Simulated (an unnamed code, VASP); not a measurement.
Two plane-wave programs on Si2Ge

```
Si Ge
1.0
     4.29818    0.00000    0.00000
    -2.14909    3.72233    0.00000
     0.00000    0.00000   25.30404
Si Ge
2 1
Cartesian
  0.0000 2.4816 7.0717
  2.1491 1.2408 7.0717
  0.0000 0.0000 7.9806
```

Change from the starting cell: species swapped into a sheet of the MB2-top type.

Alike in both runs: functional PBE; k mesh 6 × 6 × 1; occupations gaussian, width 0.1 eV; no spin polarisation.

The unnamed code relaxed the structure, and its values are those at the end. VASP's run is a single point on that final structure, the one shown.

|  | VASP | unnamed code |
| --- | --- | --- |
| version | VASP 6.6.1 | unnamed code |
| potentials or method | VASP PAW PBE potentials, release 64 (Si, Ge_d) | scalar-relativistic, plane waves, PAW |
| plane-wave cutoff (eV) | 520 | 420 |
| valence electrons in the cell | 22 | 22 |

The unnamed code gave:

```
gap on the k mesh at the Fermi level (eV) : none
rms of the force components (eV/Å)        : 0.009
```

Q: What did VASP give for the same quantities?

A: gap on the k mesh at the Fermi level (eV): none; rms of the force components (eV/Å): 0.008.

A gap of «none» marks a metal or a gap that the smearing closes. With one functional, cell and mesh, what is left measures potentials, basis and numerics. The unnamed code warned: «slab_cell_height_set».

How long it took:

|  | unnamed code | VASP |
| --- | --- | --- |
| wall time | 36 s | not given |
| run on | 1 thread | 1 core |
| processor | Arm Neoverse V1 | Intel Xeon Platinum 8259CL (Skylake/Cascade Lake) |
| launch command | `dft run input.yaml --threads 1 --pin off --max-ram 2048MiB --backend cpu --events-out ev --progress --plain --runs-dir out` | `mpirun -np 1 vasp_std > vasp.out` |

Each time is that of a single run on a shared host, so it is rough. The unnamed code's time covers its whole relaxation, of 6 steps. The unnamed code was a development build. These times show the scale of the cost.
